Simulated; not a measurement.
**Piezoelectric tensor of Zn$_{3}$CdS$_{4}$**

Method: DFT PBE, scalar-relativistic, plane waves, PAW. Cutoff 420 eV, 8×4×6 k-points (Γ-centred), fixed occupations. No spin polarisation.

Equilibrium structure at this level:
```yaml
crystal:
  lattice:
    - [3.91760, 0.00000, 0.00000]
    - [0.00000, 7.87658, 0.00000]
    - [0.00000, 0.00000, 5.57330]
  atoms:
    - { symbol: Zn, position: [0.50000, 0.25945, 0.49951] }
    - { symbol: Zn, position: [0.00000, 0.50000, 0.99907] }
    - { symbol: Zn, position: [0.50000, 0.74055, 0.49951] }
    - { symbol: Cd, position: [0.00000, 0.00000, 0.99799] }
    - { symbol: S, position: [0.50000, 0.00000, 0.28642] }
    - { symbol: S, position: [0.00000, 0.26506, 0.73804] }
    - { symbol: S, position: [0.50000, 0.50000, 0.24142] }
    - { symbol: S, position: [0.00000, 0.73494, 0.73804] }
```

The structure comes from a generated guess, relaxed at this level; another structure or a mixture of phases may lie lower.

Question: Give the relaxed-ion proper piezoelectric stress tensor e_iJ (C/m², Voigt columns xx yy zz yz xz xy).

Answer:
```
x    0.000  0.000  0.000  0.000  0.090  0.000
y    0.000  0.000  0.000 -0.096  0.000  0.000
z    0.070 -0.070  0.021  0.000  0.000  0.000
```
Signs follow the orientation of the cell as given.

Question: With the elastic constants (GPa, Voigt order)
```
107.7  30.6  52.2   0.0   0.0   0.0
 30.6 111.4  54.4   0.0   0.0   0.0
 52.2  54.4  88.1   0.0   0.0   0.0
  0.0   0.0   0.0  39.1   0.0   0.0
  0.0   0.0   0.0   0.0  38.9   0.0
  0.0   0.0   0.0   0.0   0.0  17.0
```
find the strain coefficients d = e·C⁻¹ (pC/N).

Answer:
```
x    0.00  0.00  0.00  0.00  2.33  0.00
y    0.00  0.00  0.00 -2.46  0.00  0.00
z    0.73 -1.06  0.46  0.00  0.00  0.00
```

The PBE elastic-constant run behind this (8 atoms in its input) needed 11 min on 4 threads of Intel Xeon 6975P-C (Granite Rapids), with a peak memory of 1.1 GiB. The command was `dft run input.yaml --threads 4 --pin off --max-ram 8192MiB --backend cpu --events-out ev --progress --plain --runs-dir out`. The host was shared, and the program was a development build.
